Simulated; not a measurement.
Method: DFT PBE, scalar-relativistic, plane waves, PAW. Settings: cutoff 420 eV, Γ-centred meshes spaced at most about 0.3 Å⁻¹, and about 0.25 Å⁻¹ or finer for metals (2π included), Gaussian smearing. No spin polarisation.

Temperature and zero-point effects are left out.

Problem. Which of these relaxed structures of ZrNb3N is the lowest in energy?
A.

```cif
data_structure
_symmetry_space_group_name_H-M 'P-6m2'
_symmetry_Int_Tables_number 187
_cell_length_a 3.3604
_cell_length_b 3.3604
_cell_length_c 9.8917
_cell_angle_alpha 90.000
_cell_angle_beta 90.000
_cell_angle_gamma 120.000
_cell_volume 96.73
loop_
_atom_site_label
_atom_site_type_symbol
_atom_site_symmetry_multiplicity
_atom_site_Wyckoff_symbol
_atom_site_fract_x
_atom_site_fract_y
_atom_site_fract_z
_atom_site_occupancy
Zr1 Zr 1 f 0.66667 0.33333 0.50000 1
Nb1 Nb 2 g 0.00000 0.00000 0.72522 1
Nb2 Nb 1 a 0.00000 0.00000 0.00000 1
N1 N 1 e 0.66667 0.33333 0.00000 1
```

B.

```cif
data_structure
_symmetry_space_group_name_H-M 'Pmmm'
_symmetry_Int_Tables_number 47
_cell_length_a 3.0258
_cell_length_b 3.1328
_cell_length_c 8.7836
_cell_angle_alpha 90.000
_cell_angle_beta 90.000
_cell_angle_gamma 90.000
_cell_volume 83.26
loop_
_atom_site_label
_atom_site_type_symbol
_atom_site_symmetry_multiplicity
_atom_site_Wyckoff_symbol
_atom_site_fract_x
_atom_site_fract_y
_atom_site_fract_z
_atom_site_occupancy
Zr1 Zr 1 c 0.00000 0.00000 0.50000 1
Nb1 Nb 2 t 0.50000 0.50000 0.75529 1
Nb2 Nb 1 a 0.00000 0.00000 0.00000 1
N1 N 1 f 0.50000 0.50000 0.00000 1
```

Solution. B. The other, A, lies 0.81 eV/atom higher. Forms: B Pmmm; A P-6m2. Counting Nb or Zr atoms around N (for each partner element, those within 1.25 times its shortest distance or 1.15 times the sum of covalent radii, where it is the nearest in units of that sum or under 1.3): B has N 6; A has N 3. Origin: A, invented; B, invented, then shaken at random and relaxed again. Shaken at random and relaxed again, A falls into B, 0.81 eV/atom lower, so it is a saddle point or a shallow minimum. The lowest form computed isn't among them: it has the antiperovskite type, space group Pm-3m (No. 221), 16.5 Å³/atom and lies 119 meV/atom below the best shown.

Cells without such a test can be saddle points. Some candidate types were left out of the draw beforehand, so a known form may be missing.
